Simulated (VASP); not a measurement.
The system is AlGaO3.

```xyz
10
Lattice="-2.4448 4.2344 0.0000 -4.8895 0.0000 0.0000 -2.4448 1.4115 4.4490" Properties=species:S:1:pos:R:3 pbc="T T T"
Ga   -4.8895    2.8230    4.1985
Ga   -2.4448    1.4115    2.4749
Al   -7.3343    4.2344    1.9741
Al   -4.8895    2.8230    0.2504
O    -3.9417    1.4115    1.1122
O    -3.1932    2.9381    3.3367
O    -6.5858    2.7078    1.1122
O    -4.1411    4.3496    1.1122
O    -5.6380    1.2964    3.3367
O    -5.8374    4.2344    3.3367
```

The cell comes from a database or a generator and needn't be the stable form of this composition.

| Item | Value |
| --- | --- |
| Program | VASP 6.6.1 |
| Task | relaxation of cell and atoms |
| Functional | PBEsol |
| Potentials or basis | VASP PAW PBE potentials, release 64 (Ga_d, Al, O) |
| Cutoff | 600 eV |
| k mesh | 6 × 6 × 6 |
| Occupations | gaussian, width 0.02 eV |
| Spin | no spin polarisation |

At the start: pressure -0.8 GPa; volume 9.21 Å³/atom.

How do energy, volume and symmetry change on relaxing?

Over 12 steps the energy falls by 23.4 meV/atom and the volume is 9.14 Å³/atom (-0.8 %); space group R32 (No. 155, to 0.05 Å).

Step by step:
```tsv
step	energy change (eV)	largest force (eV/Å)	pressure (GPa)	volume (Å³)
1	0.0000	1.3475	-0.80	92.11
2	-0.2266	0.1438	-0.27	91.50
3	-0.2279	0.1632	-0.37	91.54
4	-0.2324	0.0880	0.21	91.26
5	-0.2327	0.0997	0.61	91.14
6	-0.2335	0.0191	-0.33	91.48
7	-0.2337	0.0271	-0.05	91.37
8	-0.2337	0.0250	-0.11	91.38
9	-0.2339	0.0192	0.08	91.33
10	-0.2339	0.0114	0.00	91.34
11	-0.2339	0.0111	0.04	91.34
12	-0.2339	0.0075	0.01	91.36
```

Final structure:
```
Ga Al O
1.0
    -2.44596    4.23653    0.00000
    -4.89193    0.00000    0.00000
    -2.44596    1.41218    4.40806
Ga Al O
2 2 6
Direct
  0.35473 0.35473 0.93580
  0.14527 0.14527 0.56420
  0.85319 0.85319 0.44044
  0.64681 0.64681 0.05956
  0.25000 0.56629 0.25000
  0.45649 0.04351 0.75000
  0.56629 0.93371 0.25000
  0.93371 0.25000 0.25000
  0.04351 0.75000 0.75000
  0.75000 0.45649 0.75000
```

Caveat: the PAW data sets were made with another functional, which shifts forces and pressure a little.

Run time: the PBEsol cell relaxation behind this (10 atoms in its input) needed 1.7 min of wall time on 8 MPI ranks of Intel Xeon 6975P-C (Granite Rapids). The command was `mpirun -np 8 vasp_std > vasp.out`. The host was shared with other jobs, which can slow a run.
